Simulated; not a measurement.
# CsRe (P1): convergence with ecutrho ratio

Aim: find how far ecutrho ratio must go before the results for CsRe settle, at PBEsol. This setting moves, with any that are tied to it; all else stays.

All numbers are computed with an electronic-structure code; they aren't measurements. Logs are shortened: lines on timing, memory, paths and dates and some standing lists are left out, and cuts for length are marked.

## (1) The cell of the first run

The typed cell holds 2 atoms: a = 4.840 Å, b = 4.840 Å, c = 4.840 Å, α = 60.00°, β = 60.00°, γ = 60.00°.

The cell was built by a generator and needn't be a form met in nature.

The cell isn't the ideal one: atoms moved at random, drawn with an rms of 0.05 Å.

## (2) With ecutrho ratio 4

input.yaml reads:

```yaml
crystal:
  lattice:
    - [0.0, 3.42230239, 3.42230239]
    - [3.42230239, 0.0, 3.42230239]
    - [3.42230239, 3.42230239, 0.0]
  atoms:
    - { symbol: Cs, position: [0.249457, 0.250821, 0.261151] }
    - { symbol: Re, position: [0.495338, 0.489625, 0.513689] }
hamiltonian:
  xc: pbesol
  pseudopotentials: { kind: paw }
kpoints:
  mp_grid: { grid: [5, 5, 5] }
scf:
  occupations: { method: fermi_dirac, width: 0.05 }
output:
  forces: true
  stress: true
  eigenvalues: true
basis:
  ecutrho_ratio: 4
```

Potentials or basis: built-in PAW.

Command:

```sh
dft run input.yaml --threads 2 --pin off --max-ram 5632MiB --backend cpu --events-out ev --progress --plain --runs-dir out
```

Log:

```text
Warning: RAYON_NUM_THREADS=2 ignored (pool sized by the plan → 2); use --threads N
Engine: dft, aarch64-unknown-linux-gnu
Pseudopotentials: kind: paw
Pseudopotential: Cs, paw, valence charge 9, recommended cutoff 420 eV (normal), Cs.paw
Pseudopotential: Re, paw, valence charge 15, recommended cutoff 420 eV (normal), Re.paw
Functional definition: PBEsol
  exchange = pbesol_x
  correlation = pbesol_c
Crystal: 2 atoms, lattice volume = 80.165 Å³
Basis set: ecut = 420 eV, 1471 PW (Γ), exchange–correlation on 72×72×72 points (8 copies of the dense FFT grid, shifted against one another)
Bands: 16, of which v1, the nominal top of the filled ones, is band 12 counted from 1 (11 counted from 0)
Symmetry: 1 space group operations
Space group: P1 (ITA 1), of the structure as read, at distance tolerance 4.3e-5 Å
k-points: 63 of 125 (time reversal used)
Non-local potential: Cs, projectors of the file, l = 0: 3, l = 1: 2, l = 2: 2, l = 3: 2
Non-local potential: Re, projectors of the file, l = 0: 3, l = 1: 2, l = 2: 2, l = 3: 1
PAW form: soft (Blöchl's): semilocal exchange-correlation on the pseudo side does not see the compensation charge
PAW frozen core: Cs, regenerated for the run's functional, and the local potential with it (the file was generated under x = pbe(κ = 0.804, μ = 0.2195149727645171), c = pbe(β = 0.06672455060314922))
PAW frozen core: Re, regenerated for the run's functional, and the local potential with it (the file was generated under x = pbe(κ = 0.804, μ = 0.2195149727645171), c = pbe(β = 0.06672455060314922))
PAW one-centre angular grid: Cs, 194 points (default); XC on 64 Gauss nodes
PAW one-centre angular grid: Re, 590 points (default); XC on 64 Gauss nodes
Initial density: superposition of atomic densities (neutral atoms: chi_scale 0, normalization atom), corrected by the library's trained network
Initial wavefunctions: pseudopotential atomic-orbital guess
Functional: x = pbesol(κ = 0.804, μ = 0.12345679012345678), c = pbesol(β = 0.046)
SCF iter   1: F=—  HF=-16314.556789 eV  |F-HF|=—  |Δ(HF+E_count)|=         —  Δρ=2.16e-2  dr2=8.15e-1  ethr=1.77e-3  ⟨swp⟩=5.7  Hψ=5317  notcnv=0
preconditioner: auto → LDOS  [metal: Δε(μ)=0.079 eV  Ē_g=6.101 eV  σ=0.050 eV  W_gap=0.35  n_scr=14 (ndim 8)  ℏωp=15.5 eV  f_vac=0.080  D(μ)=5.96/eV (n_scr^D=58)  β→1.0]
SCF iter   2: F=—  HF=-16314.445988 eV  |F-HF|=—  |Δ(HF+E_count)|=   1.11e-1  Δρ=1.03e-2  dr2=8.67e-2  ethr=1.77e-3  ⟨swp⟩=2.0  Hψ=1993  notcnv=0
SCF iter   3: F=—  HF=-16314.470923 eV  |F-HF|=—  |Δ(HF+E_count)|=   2.49e-2  Δρ=1.78e-2  dr2=2.37e-1  ethr=3.61e-4  ⟨swp⟩=2.0  Hψ=1980  notcnv=0  recentre
SCF iter   4: F=—  HF=-16314.432945 eV  |F-HF|=—  |Δ(HF+E_count)|=   3.80e-2  Δρ=4.66e-3  dr2=1.87e-2  ethr=3.61e-4  ⟨swp⟩=2.7  Hψ=1829  notcnv=0
SCF iter   5: F=—  HF=-16314.430217 eV  |F-HF|=—  |Δ(HF+E_count)|=   2.73e-3  Δρ=7.72e-4  dr2=2.88e-4  ethr=7.79e-5  ⟨swp⟩=1.8  Hψ=1203  notcnv=0
SCF iter   6: F=—  HF=-16314.430412 eV  |F-HF|=—  |Δ(HF+E_count)|=   1.95e-4  Δρ=5.00e-4  dr2=1.76e-4  ethr=1.20e-6  ⟨swp⟩=2.6  Hψ=1839  notcnv=0
SCF iter   7: F=—  HF=-16314.430383 eV  |F-HF|=—  |Δ(HF+E_count)|=   2.88e-5  Δρ=1.55e-4  dr2=1.54e-5  ethr=7.32e-7  ⟨swp⟩=1.0  Hψ=1008  notcnv=0
SCF iter   8: F=—  HF=-16314.430380 eV  |F-HF|=—  |Δ(HF+E_count)|=   3.40e-6  Δρ=3.98e-5  dr2=9.27e-7  ethr=6.41e-8  ⟨swp⟩=1.0  Hψ=1008  notcnv=0
SCF iter   9: F=—  HF=-16314.430380 eV  |F-HF|=—  |Δ(HF+E_count)|=   4.15e-7  Δρ=1.74e-5  dr2=2.47e-7  ethr=3.86e-9  ⟨swp⟩=2.4  Hψ=1735  notcnv=0
SCF iter  10: F=-16314.430380 eV  HF=-16314.430380 eV  |F-HF|=1.84e-8  |Δ(HF+E_count)|=   1.50e-8  Δρ=4.37e-6  dr2=9.34e-9  ethr=4.17e-10  ⟨swp⟩=4.2  Hψ=3324  notcnv=0
SCF 1 converged in 10 iterations: F = -16314.430380 eV  dr2 = 9.34e-9
SCF converged after 10 iterations
Free energy (F): -16314.430380 eV
Harris-Foulkes:  -16314.430380 eV  (|F-HF|=1.84e-8)
Internal energy: -16314.379221 eV  (E = F + TS)
E sigma→0 (E₀):  -16314.404801 eV
Entropy (-TS):   -0.051159 eV (-25.579 meV/atom)
Fermi energy:    6.652879 eV
--- Per-component energies (eV) ---
  E_band       = -346.887465
  E_kinetic    = 677.580592
  E_local      = -2069.492282  (includes V_loc(G=0)·N_el)
  E_nonlocal   = 92.010104
  E_hartree    = 771.982910
  E_xc         = -566.611936
  E_vxc        = -421.271153  (∫ρ·V_xc dr)
  E_paw        = -13516.875785  (= ΣΔE_a)
  E_vpaw       = -169.678528  (= ΣTr[D̂ρ^β])
  E_aug_tail   = -0.000081  (compensation charges beyond the density's cutoff)
  E_ewald      = -1703.350164
  E_core_change = 0.377422  (= ΣΔE_core)
  E_smearing   = -0.051159  (= −TS)
  E_closure    = 0.000000  (closes the sum)
  Σ components = -16314.430380   (vs F -16314.430380, Δ=0.00e0)
--- Forces (eV/Å), atoms counted from 1 ---
  atom   1  Cs     0.00321065     0.00416728     0.00480130
  atom   2  Re    -0.00321522    -0.00416717    -0.00480010
  max |Σ_I F_I| component: 4.57e-6 eV/Å
--- Stress (GPa, compression-positive) ---
       -3.846966      -0.042100       0.000661
       -0.042100      -3.848952      -0.021202
        0.000661      -0.021202      -3.840844
  P = ⅓ Tr σ = -3.8456 GPa (-38.456 kbar)
--- Band table (eV; the first three rows and the last of 63) ---
  k-point 0: bands = ["-72.5027", "-34.4342", "-34.4178", "-34.4073", "-15.1446", "-2.1621", "-2.1093", "-2.0682", "4.3147", "6.0612", "6.0663", "7.0857", "7.1446", "7.2121", "10.0288", "10.0612"]
  k-point 1: bands = ["-72.5027", "-34.4345", "-34.4184", "-34.4075", "-15.1256", "-2.3006", "-2.1348", "-2.0707", "4.9273", "6.0038", "6.0125", "6.7804", "7.0865", "7.1243", "9.3245", "10.3039"]
  k-point 2: bands = ["-72.5027", "-34.4351", "-34.4192", "-34.4077", "-15.0946", "-2.5374", "-2.1269", "-2.0725", "5.8754", "6.0693", "6.1244", "6.1716", "6.7792", "6.8040", "9.2816", "10.6865"]
  k-point 62: bands = ["-72.5027", "-34.4352", "-34.4191", "-34.4083", "-15.0827", "-2.4992", "-2.2471", "-2.0902", "5.7172", "6.0628", "6.1465", "6.4346", "6.7704", "6.8811", "9.6057", "10.3523"]
```

It took 5.5 s on 2 threads of Arm Neoverse V1, shared host; peak memory 0.4 GiB.

What came out:

```yaml
Free_energy: -16314.4304 eV
Pressure: -3.8 GPa
Largest_force: 0.007 eV/Å
Band_gap_on_the_k_mesh: none (metal or under the smearing width)
```

## (3) With ecutrho ratio 5

input.yaml: that of step 2 with these lines changed.

```diff
@@ -20,2 +20,2 @@
 basis:
-  ecutrho_ratio: 4
+  ecutrho_ratio: 5
```

Potentials or basis: built-in PAW.

Command:

```sh
dft run input.yaml --threads 2 --pin off --max-ram 5632MiB --backend cpu --events-out ev --progress --plain --runs-dir out
```

Run time: 5.6 s. Hardware: 2 threads of Arm Neoverse V1, shared host; peak memory 0.42 GiB.

What came out:

* Free energy: -16314.4304 eV
* Pressure: -3.8 GPa
* Largest force: 0.007 eV/Å
* Band gap on the k mesh: none (metal or under the smearing width)

## (4) With ecutrho ratio 6

input.yaml: that of step 3 with these lines changed.

```diff
@@ -20,2 +20,2 @@
 basis:
-  ecutrho_ratio: 5
+  ecutrho_ratio: 6
```

Command:

```sh
dft run input.yaml --threads 2 --pin off --max-ram 5632MiB --backend cpu --events-out ev --progress --plain --runs-dir out
```

Run time: 5.6 s. Hardware: 2 threads of Arm Neoverse V1, shared host; peak memory 0.42 GiB.

Results:

```
Free energy            : -16314.4304 eV
Pressure               : -3.8 GPa
Largest force          : 0.007 eV/Å
Band gap on the k mesh : none (metal or under the smearing width)
```

## (5) With ecutrho ratio 8

input.yaml: that of step 4 with these lines changed.

```diff
@@ -20,2 +20,2 @@
 basis:
-  ecutrho_ratio: 6
+  ecutrho_ratio: 8
```

Command:

```sh
dft run input.yaml --threads 2 --pin off --max-ram 5632MiB --backend cpu --events-out ev --progress --plain --runs-dir out
```

Run time: 5.8 s. Hardware: 2 threads of Arm Neoverse V1, shared host; peak memory 0.46 GiB.

Results (log left out):

```
Free energy            : -16314.4304 eV
Pressure               : -3.8 GPa
Largest force          : 0.007 eV/Å
Band gap on the k mesh : none (metal or under the smearing width)
```

## (6) With ecutrho ratio 10

input.yaml: that of step 5 with these lines changed.

```diff
@@ -20,2 +20,2 @@
 basis:
-  ecutrho_ratio: 8
+  ecutrho_ratio: 10
```

Potentials or basis: built-in PAW.

Command:

```sh
dft run input.yaml --threads 2 --pin off --max-ram 5632MiB --backend cpu --events-out ev --progress --plain --runs-dir out
```

It took 6 s on 2 threads of Arm Neoverse V1, shared host; peak memory 0.5 GiB.

Results (log left out):

* Free energy: -16314.4304 eV
* Pressure: -3.8 GPa
* Largest force: 0.007 eV/Å
* Band gap on the k mesh: none (metal or under the smearing width)

## (7) With ecutrho ratio 12

input.yaml: that of step 6 with these lines changed.

```diff
@@ -20,2 +20,2 @@
 basis:
-  ecutrho_ratio: 10
+  ecutrho_ratio: 12
```

Command:

```sh
dft run input.yaml --threads 2 --pin off --max-ram 5632MiB --backend cpu --events-out ev --progress --plain --runs-dir out
```

It took 6.3 s on 2 threads of Arm Neoverse V1, shared host; peak memory 0.56 GiB.

It converged, with:

| Item | Value |
| --- | --- |
| Free energy | -16314.4304 eV |
| Pressure | -3.8 GPa |
| Largest force | 0.007 eV/Å |
| Band gap on the k mesh | none (metal or under the smearing width) |

## (8) The series at a glance

| ecutrho ratio | energy less the tightest run, at zero smearing (meV/atom) | SCF cycles | CPU time (s) | peak memory (GiB) |
| --- | --- | --- | --- | --- |
| 4 | 0.00 | 10 | 11 | 0.4 |
| 5 | 0.00 | 10 | 11 | 0.42 |
| 6 | 0.00 | 10 | 11 | 0.42 |
| 8 | 0.00 | 10 | 11 | 0.46 |
| 10 | 0.00 | 10 | 12 | 0.5 |
| 12 | 0.00 | 10 | 12 | 0.56 |

Against the tightest run, the energy stays within 1 meV/atom from 4 on. The tightest run that finished is the yardstick and may itself not be fully converged.

Caveats: the PAW data sets come from PBE, with cores solved anew for the run's functional, which leaves a small shift of forces and pressure.
